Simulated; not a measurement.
Input

```yaml
crystal:
  lattice:
    - [-1.9035477941, 1.9035477941, 1.9035477941]
    - [1.9035477941, -1.9035477941, 1.9035477941]
    - [1.9035477941, 1.9035477941, -1.9035477941]
  atoms:
    - { symbol: "Y", position: [0.0, 0.0, 0.0] }
hamiltonian:
  xc: lda
  pseudopotentials:
    kind: paw
    paw:
      "Y": "pseudopotentials/Y.paw"
basis:
  ecutwfc: 420
  fft_grid_basis: typed
kpoints:
  mp_grid: { grid: [13, 13, 13], shift: [0, 0, 0] }
magnetization:
  spin_polarized: false
scf:
  occupations: { method: fermi_dirac, width: 0.1 }
  lower_state_search: "off"
output:
  stress: true
  write_density: true
  write_potential: true
  elf: true
  volumetric_format: npy
```

and its output:

```
Warning: the record states the generating functional pbe (its physics header spells it `PBE`), which answers neither for hamiltonian.xc's functional nor for the lda family's — results may be inconsistent (PPs are generated against a specific XC)
Engine: dft, x86_64-unknown-linux-gnu
Pseudopotentials: kind: paw
Pseudopotential: Y, paw, valence charge 11, recommended cutoff 420 eV (normal) 
Functional definition: SPW92
  exchange = slater_x
  correlation = pw_c
Crystal: 1 atoms, lattice volume = 27.590 Å³
Basis set: ecut = 420 eV, 555 PW (Γ)
Bands: 10, of which v1, the nominal top of the filled ones, is band 6 counted from 1 (5 counted from 0)
Symmetry: 48 space group operations
Space group: Im-3m (ITA 229), of the structure as read, at distance tolerance 3.0e-5 Å
k-points: 84 of 2197
Non-local potential: Y, projectors of the file, l = 0: 3, l = 1: 2, l = 2: 2, l = 3: 1
PAW form: soft (Blöchl's): semilocal exchange-correlation on the pseudo side does not see the compensation charge
PAW frozen core: Y, regenerated for the run's functional, and the local potential with it (the file was generated under x = pbe(κ = 0.804, μ = 0.2195149727645171), c = pbe(β = 0.06672455060314922))
PAW one-centre angular grid: Y, 590 points (default); XC on 64 Gauss nodes
Initial density: superposition of atomic densities (neutral atoms: chi_scale 0, normalization atom), corrected by the library's trained network
Initial wavefunctions: pseudopotential atomic-orbital guess
Functional: x = slater, c = lda
SCF iter   1: F=—  HF=-3745.436528 eV  |F-HF|=—  |Δ(HF+E_count)|=         —  Δρ=5.43e-3  dr2=3.77e-3  ethr=1.77e-3  ⟨swp⟩=5.0  Hψ=4814  notcnv=0
SCF iter   2: F=—  HF=-3745.436177 eV  |F-HF|=—  |Δ(HF+E_count)|=   3.51e-4  Δρ=3.07e-3  dr2=1.46e-3  ethr=3.43e-5  ⟨swp⟩=1.2  Hψ=1538  notcnv=0
SCF iter   3: F=—  HF=-3745.436038 eV  |F-HF|=—  |Δ(HF+E_count)|=   1.39e-4  Δρ=5.06e-4  dr2=4.53e-5  ethr=1.32e-5  ⟨swp⟩=2.3  Hψ=1311  notcnv=0
SCF iter   4: F=—  HF=-3745.436033 eV  |F-HF|=—  |Δ(HF+E_count)|=   5.48e-6  Δρ=1.48e-4  dr2=5.67e-6  ethr=4.12e-7  ⟨swp⟩=2.6  Hψ=1333  notcnv=0
SCF iter   5: F=—  HF=-3745.436031 eV  |F-HF|=—  |Δ(HF+E_count)|=   1.66e-6  Δρ=3.60e-5  dr2=2.91e-7  ethr=5.15e-8  ⟨swp⟩=2.5  Hψ=1262  notcnv=0
SCF iter   6: F=-3745.436031 eV  HF=-3745.436031 eV  |F-HF|=1.64e-9  |Δ(HF+E_count)|=   1.06e-7  Δρ=3.52e-6  dr2=2.80e-9  ethr=9.09e-10  ⟨swp⟩=8.0  Hψ=5411  notcnv=0
SCF 1 converged in 6 iterations: F = -3745.436031 eV  dr2 = 2.80e-9
SCF converged after 6 iterations
Free energy (F): -3745.436031 eV
Harris-Foulkes:  -3745.436031 eV  (|F-HF|=1.64e-9)
Internal energy: -3745.364559 eV  (E = F + TS)
E sigma→0 (E₀):  -3745.400295 eV
Entropy (-TS):   -0.071472 eV (-71.472 meV/atom)
Fermi energy:    11.306955 eV
--- Per-component energies (eV) ---
  E_band       = -97.689743
  E_kinetic    = 308.283776
  E_local      = -553.501886  (includes V_loc(G=0)·N_el)
  E_nonlocal   = 54.727800
  E_hartree    = 174.641733
  E_xc         = -172.470903
  E_vxc        = -199.546018  (∫ρ·V_xc dr)
  E_paw        = -2724.608047  (= ΣΔE_a)
  E_vpaw       = -56.935708  (= ΣTr[D̂ρ^β])
  E_aug_tail   = 0.000002  (compensation charges beyond the density's cutoff)
  E_ewald      = -832.766620
  E_core_change = 0.329586  (= ΣΔE_core)
  E_smearing   = -0.071472  (= −TS)
  E_closure    = 0.000000  (closes the sum)
  Σ components = -3745.436031   (vs F -3745.436031, Δ=0.00e0)
--- Stress (GPa, compression-positive) ---
        4.094282      -0.000000      -0.000000
        0.000000       4.094282      -0.000000
       -0.000000       0.000000       4.094282
  P = ⅓ Tr σ = 4.0943 GPa (40.943 kbar)
--- Band table (eV; the first three rows and the last of 84) ---
  k-point 0: bands = ["-30.9753", "-10.5452", "-10.5452", "-10.5452", "6.3338", "13.1134", "13.1134", "13.1134", "15.4605", "15.4605"]
  k-point 1: bands = ["-30.9672", "-10.6062", "-10.5633", "-10.5457", "6.5214", "12.9723", "13.0505", "13.2984", "15.2342", "15.4524"]
  k-point 2: bands = ["-30.9445", "-10.7716", "-10.6130", "-10.5473", "7.0465", "12.6170", "12.7726", "13.8435", "14.9451", "15.4566"]
  k-point 83: bands = ["-30.7324", "-11.2113", "-11.1998", "-11.1998", "9.4378", "9.4549", "16.7539", "16.7539", "17.5252", "17.6967"]
```

Timing: the run behind this took 0.57 s of wall time on 2 threads of Intel Xeon 6975P-C (Granite Rapids). The host was shared with other jobs. The program was a development build.
